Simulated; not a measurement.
## Structures of BaMo$_{2}$: which is lowest?

Plane-wave DFT with scalar-relativistic PAW potentials, cutoff 420 eV, Γ-centred meshes chosen by cell and gap, Gaussian smearing with energies taken to zero width. Every cell was relaxed (cell and atoms) in a run of its own, within the symmetry of its start. Functional: PBE.

Relaxed structures (starts from databases or built by putting these elements on another compound's sites):
A. P4/mmm, 3 atoms in the computed cell, a = 3.600 Å, c = 6.174 Å; sites (symmetry × multiplicity) Ba 4/mmm × 1, Mo mmm. × 2; start: built
B. P6/mmm, 3 atoms in the computed cell, a = 4.146 Å, c = 5.693 Å; sites (symmetry × multiplicity) Ba 6/mmm × 1, Mo -6m2 × 2; start: built
C. R-3m, 3 atoms in the computed cell, a = 3.323 Å, c = 22.571 Å; sites (symmetry × multiplicity) Ba -3m × 3, Mo 3m × 6; start: built

**Question.** Rank them by energy. Could pressure change the order?

**Answer.**
| structure | group | E − E(lowest) (meV/atom) | V (Å³/atom) | gap on mesh (eV) |
| --- | --- | --- | --- | --- |
| B | P6/mmm | 0.0 | 28.26 | 0.00 |
| C | R-3m | 85 | 23.98 | 0.00 |
| A | P4/mmm | 107 | 26.67 | 0.00 |

B is lowest, 85 meV/atom under C. C is denser by 4.28 Å³/atom, so pressure favours it: ΔE/ΔV, with ΔE in eV and 1 eV/Å³ = 160.2 GPa, gives about 3.2 GPa for equal enthalpy if both cells were rigid, a rough figure since the two compress differently. Other structures may lie lower than all of these, and vibrations aren't counted.

Spin-orbit coupling is left out, which matters for the bands of heavy elements.

Cost: 3 timed runs behind this (PBE cell relaxation; inputs of 3 atoms) took 35 s to 6.1 min of wall time each, on one thread of Arm Neoverse V1. Launch command: `dft run input.yaml --threads 1 --pin off --max-ram 2560MiB --backend cpu --events-out ev --progress --plain --runs-dir out`. The hosts were shared, so the times are rough. The program was a development build.
